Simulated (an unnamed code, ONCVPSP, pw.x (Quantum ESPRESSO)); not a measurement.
From atom to crystal: ONCV potential for Ti (Z = 22)

titanium (Ti), optimised norm-conserving Vanderbilt (ONCV), made with ONCVPSP 4.0.1 (PBE, scalar-relativistic). Core [Ne], reference 3s2 3p6 3d2 4s1 4p1. Waves: 3s+4s: rc 1.95 bohr, ncon 4, nbas 9, qcut 6.6 1/bohr, 2 projectors; 3p+4p: rc 2.15 bohr, ncon 4, nbas 7, qcut 6.7 1/bohr, 2 projectors; 3d: rc 2.60 bohr, ncon 4, nbas 8, qcut 6.8 1/bohr, 2 projectors, debl 3.3 Ha. Local part: polynomial inside 1.10 bohr (lpopt 5, dvloc0 1 Ha). Core correction: Teter function, fcfact 2.75, rcfact 1.4.

Crystal test: bcc Ti in pw.x 7.5, no spin, 14³ k-points, Fermi–Dirac smearing 0.01 Ry, cutoffs 50/200 Ry. The reference is all-electron LAPW (unnamed code) with the same functional, mesh and smearing; V0 and B0 come from Birch–Murnaghan fits to the pressures at five volumes. Errors are pseudo minus all-electron; Δ is the rms difference of the E(V) curves that follow from these fits, minima aligned, over ±6 % about the mean V0. Mesh and smearing are coarse, so the numbers serve the comparison and aren't converged zero-temperature values; the lattice is a test structure that the element need not adopt.

```json
{"V (Å³/atom)": "16.476", "P all-electron (GPa)": "6.10", "P pseudo (GPa)": "7.43"}
{"V (Å³/atom)": "16.909", "P all-electron (GPa)": "3.01", "P pseudo (GPa)": "4.31"}
{"V (Å³/atom)": "17.343", "P all-electron (GPa)": "0.23", "P pseudo (GPa)": "1.50"}
{"V (Å³/atom)": "17.777", "P all-electron (GPa)": "-2.25", "P pseudo (GPa)": "-1.03"}
{"V (Å³/atom)": "18.210", "P all-electron (GPa)": "-4.47", "P pseudo (GPa)": "-3.30"}
```

All-electron: a0 = 3.264 Å (V0 = 17.38 Å³/atom), B0 = 104.1 GPa.

Pseudopotential: mean pressure error (GPa): +1.26; a0 (Å): 3.277; a0 error (%): +0.41; B0 error (%): -2.3; Δ (meV/atom): 4.8.

Task: At the middle volume, how do free energy and pressure move when the wave cutoff is lowered (ecutrho kept at four times it)?

Result:

```
cutoff (Ry)  shift of F (meV/atom)  shift of P (GPa)
         22                +4953.6           -194.85
         30                 +351.1            -24.37
         40                   +4.1             -0.48
```

Input at the middle volume:

```
&control
  calculation='scf', prefix='x', pseudo_dir='./', outdir='./tmp', tstress=.true., disk_io='none'
/
&system
  ibrav=0, nat=1, ntyp=1, ecutwfc=50, ecutrho=200, nbnd=14,
  occupations='smearing', smearing='fd', degauss=0.01
/
&electrons
  conv_thr=1e-09, mixing_beta=0.4, electron_maxstep=70
/
ATOMIC_SPECIES
Ti 1.0 Ti.UPF
CELL_PARAMETERS angstrom
  -1.63062743 1.63062743 1.63062743
  1.63062743 -1.63062743 1.63062743
  1.63062743 1.63062743 -1.63062743
ATOMIC_POSITIONS crystal
Ti 0.0000 0.0000 0.0000
K_POINTS automatic
14 14 14 0 0 0
```

```bash
pw.x < Ti.scf.in > Ti.scf.out
```

Lines of the output:

```
Message from routine setup:
     using ibrav=0 with symmetry is DISCOURAGED, use correct ibrav instead
     lattice parameter (alat)  =       5.3372  a.u.
     unit-cell volume          =     117.0364 (a.u.)^3
     number of electrons       =        12.00
     number of Kohn-Sham states=           14
     kinetic-energy cutoff     =      50.0000  Ry
     charge density cutoff     =     200.0000  Ry
     scf convergence threshold =      1.0E-09
     Exchange-correlation= PBE
     number of k points=   104  Fermi-Dirac smearing, width (Ry)=  0.0100
     iteration #  1     ecut=    50.00 Ry     beta= 0.40
     total energy              =    -117.17326379 Ry
     estimated scf accuracy    <       0.06017547 Ry
     iteration #  2     ecut=    50.00 Ry     beta= 0.40
     total energy              =    -117.17999537 Ry
     estimated scf accuracy    <       0.00220172 Ry
     iteration #  3     ecut=    50.00 Ry     beta= 0.40
     total energy              =    -117.18036355 Ry
     estimated scf accuracy    <       0.00011864 Ry
     iteration #  4     ecut=    50.00 Ry     beta= 0.40
     total energy              =    -117.18037350 Ry
     estimated scf accuracy    <       0.00001759 Ry
     iteration #  5     ecut=    50.00 Ry     beta= 0.40
     total energy              =    -117.18037391 Ry
     estimated scf accuracy    <       0.00000182 Ry
     iteration #  6     ecut=    50.00 Ry     beta= 0.40
     total energy              =    -117.18037414 Ry
     estimated scf accuracy    <       0.00000002 Ry
     iteration #  7     ecut=    50.00 Ry     beta= 0.40
     total energy              =    -117.18037415 Ry
     estimated scf accuracy    <          3.0E-09 Ry
     iteration #  8     ecut=    50.00 Ry     beta= 0.40
     the Fermi energy is    13.4621 ev
!    total energy              =    -117.18037415 Ry
     estimated scf accuracy    <          3.5E-11 Ry
     smearing contrib. (-TS)   =      -0.01029298 Ry
     The total energy is F=E-TS. E is the sum of the following terms:
     one-electron contribution =     -37.54398562 Ry
     hartree contribution      =      22.72720930 Ry
     xc contribution           =     -17.32005024 Ry
     ewald contribution        =     -85.03325460 Ry
     convergence has been achieved in   8 iterations
          total   stress  (Ry/bohr**3)                   (kbar)     P=       15.04
     Message from routine punch:
     Nothing written, as per user request (disk_io='none')
```

The run at the middle volume (104 k-points, 8 iterations) took about 22 s on one core of a shared host (Intel(R) Xeon(R) Processor @ 2.60GHz, 24 threads, 31 GiB, load 15).
